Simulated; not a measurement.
The calculation used DFT PBE, scalar-relativistic, plane waves, PAW. All cells share a 420 eV cutoff and Γ-centred k meshes spaced at most about 0.3 Å⁻¹ (about 0.25 or finer for metals, 2π included). No spin polarisation in the final relaxations.

Temperature and zero-point effects are left out. All come from trial cells, and lower structures may exist.

Task: Order these relaxed structures of In2GaAs3 by energy, lowest first, with the energy over the lowest of them.
A.

```cif
data_structure
_symmetry_space_group_name_H-M 'P3m1'
_symmetry_Int_Tables_number 156
_cell_length_a 4.2728
_cell_length_b 4.2728
_cell_length_c 10.4922
_cell_angle_alpha 90.000
_cell_angle_beta 90.000
_cell_angle_gamma 120.000
_cell_volume 165.89
loop_
_atom_site_label
_atom_site_type_symbol
_atom_site_symmetry_multiplicity
_atom_site_Wyckoff_symbol
_atom_site_fract_x
_atom_site_fract_y
_atom_site_fract_z
_atom_site_occupancy
In1 In 1 b 0.33333 0.66667 0.00533 1
In2 In 1 c 0.66667 0.33333 0.66029 1
Ga1 Ga 1 a 0.00000 0.00000 0.33273 1
As1 As 1 b 0.33333 0.66667 0.75117 1
As2 As 1 c 0.66667 0.33333 0.40486 1
As3 As 1 a 0.00000 0.00000 0.09563 1
```

B.

```cif
data_structure
_symmetry_space_group_name_H-M 'P3m1'
_symmetry_Int_Tables_number 156
_cell_length_a 4.2614
_cell_length_b 4.2614
_cell_length_c 21.0948
_cell_angle_alpha 90.000
_cell_angle_beta 90.000
_cell_angle_gamma 120.000
_cell_volume 331.75
loop_
_atom_site_label
_atom_site_type_symbol
_atom_site_symmetry_multiplicity
_atom_site_Wyckoff_symbol
_atom_site_fract_x
_atom_site_fract_y
_atom_site_fract_z
_atom_site_occupancy
In1 In 1 b 0.33333 0.66667 0.66414 1
In2 In 1 b 0.33333 0.66667 0.00860 1
In3 In 1 c 0.66667 0.33333 0.49194 1
In4 In 1 c 0.66667 0.33333 0.83635 1
Ga1 Ga 1 b 0.33333 0.66667 0.32797 1
Ga2 Ga 1 c 0.66667 0.33333 0.17239 1
As1 As 1 b 0.33333 0.66667 0.13595 1
As2 As 1 b 0.33333 0.66667 0.44656 1
As3 As 1 b 0.33333 0.66667 0.79086 1
As4 As 1 c 0.66667 0.33333 0.29154 1
As5 As 1 c 0.66667 0.33333 0.61869 1
As6 As 1 c 0.66667 0.33333 0.96301 1
```

Result: A (0 meV/atom), B (10 meV/atom). Forms: A In and Ga ordered on zinc blende sites, P3m1; B In and Ga ordered on wurtzite sites, P3m1. Counting As atoms around Ga and In (those within 1.25 times the shortest such distance or 1.15 times the sum of covalent radii): A has In 4, Ga 4; B has In 4, Ga 4.

Cells relaxed within their symmetry can be saddle points. Some types were kept out of the candidates beforehand, so the set may lack a known form.

Cost: of two of the runs behind this (PBE cell relaxation; inputs of 6 to 12 atoms), the shorter took 6.7 min of wall time and the longer 16 min, on one thread of AMD EPYC (Zen 3). Launch command: `dft run input.yaml --threads 1 --pin off --max-ram 2560MiB --backend cpu --events-out ev --progress --plain --runs-dir out`. The hosts were shared with other jobs. The program was a development build.
